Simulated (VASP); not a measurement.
Input of a VASP 6.6.1 run:

INCAR

```
PREC = Accurate
ENCUT = 450
EDIFF = 1E-6
ISMEAR = 0
SIGMA = 0.05
LREAL = F
LASPH = T
NELM = 100
ALGO = Normal
ISIF = 2
LWAVE = F
LCHARG = T
METAGGA = R2SCAN
LMIXTAU = T
LELF = T
LVHAR = T
LVACPOTAV = T
NBANDS = 28
```

File KPOINTS:

```
regular mesh
0
Gamma
  8 8 1
```

POSCAR

```
Si2HC2
1.0
    3.0800000000      0.0000000000      0.0000000000
   -1.5400000000      2.6673580000      0.0000000000
    0.0000000000      0.0000000000     23.7900000000
C Si H
4 4 2
Direct
    0.0000000000      0.0000000000      0.3211910000
    0.3333330000      0.6666670000      0.4251480000
    0.6666670000      0.3333330000      0.5313090000
    0.3333330000      0.6666670000      0.6369440000
    0.3333330000      0.6666670000      0.3458510000
    0.6666670000      0.3333330000      0.4517340000
    0.3333330000      0.6666670000      0.5575760000
    1.0000000000      0.0000000000      0.6627630000
    0.0000000000      0.0000000000      0.7194821744
    0.0000000000      0.0000000000      0.2748610000
```

Potentials or basis: VASP PAW PBE potentials, release 64 (C, Si, H).

Run with:

```bash
$ cat potpaw_PBE.64/C/POTCAR potpaw_PBE.64/Si/POTCAR potpaw_PBE.64/H/POTCAR > POTCAR
$ mpirun -np 1 vasp_std > vasp.out
```

(1) Estimate the band gap on the k mesh.

(2) Predict the largest force.

## Answers

(1) 2.93 eV, indirect (least direct gap 4.22 eV).

(2) 3.321 eV/Å.

Caveat: the PAW data sets were made with another functional, which shifts forces and pressure a little.

Time and hardware: the r2SCAN single point behind this (10 atoms in its input) took 5.4 min of wall time on one MPI rank of Intel Xeon 6975P-C (Granite Rapids). The host was shared with other jobs, which can slow a run.
